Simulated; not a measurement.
# CdIn2O4: a short molecular-dynamics run

Aim: set CdIn2O4 (a distorted structure, 14 atoms, not relaxed) in motion for 40 steps of 0.5 fs at constant energy, with velocities drawn for 600 K, and see how temperature, energy and positions respond.

Program: an electronic-structure code. Level of theory: DFT PBE, plane waves, PAW, scalar-relativistic, no spin polarisation. These are calculated values, not measurements.

## Step 1: The structure to begin with

The cell holds 14 atoms (Cd2In4O8): a = 6.425 Å, b = 6.648 Å, c = 6.133 Å, α = 60.49°, β = 63.56°, γ = 59.72°.

As a file:

```cif
data_structure
_symmetry_space_group_name_H-M 'P 1'
_symmetry_Int_Tables_number 1
_cell_length_a 6.4254
_cell_length_b 6.6481
_cell_length_c 6.1328
_cell_angle_alpha 60.491
_cell_angle_beta 63.562
_cell_angle_gamma 59.717
_cell_volume 190.01
loop_
_atom_site_label
_atom_site_type_symbol
_atom_site_fract_x
_atom_site_fract_y
_atom_site_fract_z
_atom_site_occupancy
In1 In 0.62938 0.62641 0.61731 1
In2 In 0.13562 0.61656 0.61631 1
In3 In 0.60285 0.65771 0.10897 1
In4 In 0.62282 0.12462 0.62504 1
O1 O 0.86522 0.86638 0.85670 1
O2 O 0.83058 0.37511 0.40186 1
O3 O 0.87039 0.84993 0.40757 1
O4 O 0.37668 0.83045 0.40832 1
O5 O 0.39513 0.87361 0.87946 1
O6 O 0.37228 0.38113 0.38987 1
O7 O 0.86448 0.41627 0.84529 1
O8 O 0.39538 0.38783 0.82742 1
Cd1 Cd 0.01530 0.99474 0.99479 1
Cd2 Cd 0.25277 0.24569 0.25718 1
```

## Step 2: Molecular dynamics

input.yaml reads:

```yaml
crystal:
  lattice:
    - [-0.123776, 4.316587, 4.757954]
    - [4.620426, -0.143652, 4.777831]
    - [4.476232, 4.192269, 0.000542]
  atoms:
    - { symbol: In, position: [0.62938, 0.626414, 0.617312] }
    - { symbol: In, position: [0.135624, 0.616563, 0.616312] }
    - { symbol: In, position: [0.602854, 0.657712, 0.108974] }
    - { symbol: In, position: [0.622823, 0.12462, 0.625035] }
    - { symbol: O, position: [0.865216, 0.86638, 0.856704] }
    - { symbol: O, position: [0.83058, 0.375113, 0.40186] }
    - { symbol: O, position: [0.870389, 0.849935, 0.407568] }
    - { symbol: O, position: [0.376676, 0.83045, 0.408318] }
    - { symbol: O, position: [0.39513, 0.873608, 0.87946] }
    - { symbol: O, position: [0.372278, 0.381126, 0.389873] }
    - { symbol: O, position: [0.864485, 0.416272, 0.845286] }
    - { symbol: O, position: [0.395378, 0.387828, 0.827416] }
    - { symbol: Cd, position: [0.015296, 0.99474, 0.994791] }
    - { symbol: Cd, position: [0.252774, 0.245692, 0.257181] }
kpoints:
  mp_grid: { grid: [3, 3, 3] }
magnetization:
  spin_polarized: false
scf:
  occupations: { method: fermi_dirac, width: 0.05 }
hamiltonian:
  pseudopotentials: { kind: paw }
  xc: pbe
basis:
  ecutwfc: 420
md:
  timestep: 0.5
  n_steps: 40
  ensemble: nve
  temperature: 600.0
  initial_velocities: maxwell_boltzmann
  seed: 344175
```

Started as:

```bash
$ dft run input.yaml --threads 2 --pin off --max-ram 2560MiB --backend cpu --events-out ev --progress --plain --runs-dir out
```

What does the calculation give? Wanted: temperature, first and last step; temperature, second half; potential energy, second half; largest change of the total energy; mean square displacement, second half.

The runs gave:

| quantity | value |
| --- | --- |
| length | 40 steps of 0.5 fs |
| temperature, first and last step | 600 and 930 K |
| temperature, second half | mean 866 K, from 755 to 930 K |
| potential energy, second half | -32 meV/atom from the start |
| largest change of the total energy | 0.02 meV/atom |
| mean square displacement, second half | O 0.024, Cd 0.004, In 0.002 Å² |

What this shows: The temperature starts at 600 K and averages 866 K in the second half, where it still rises, from 755 to 930 K; the start was no minimum (force components up to 5.4 eV/Å), and the potential energy that it sheds (32 meV/atom) turns into motion. The total energy strays from its start by at most 0.02 meV/atom, under 0.1 % of the mean kinetic energy, which is good for a step of 0.5 fs. The farthest move is 0.41 Å, against a mean nearest distance of 2.0 Å at the start: no atom has changed site so far. Averages from a run of 20 fs with 14 atoms are rough.

The run behind this (14 atoms in its input) took 8 min of wall time on 2 threads of Arm Neoverse N1, with a peak memory of 0.67 GiB. The host was shared, so the time is rough. The program was a development build.
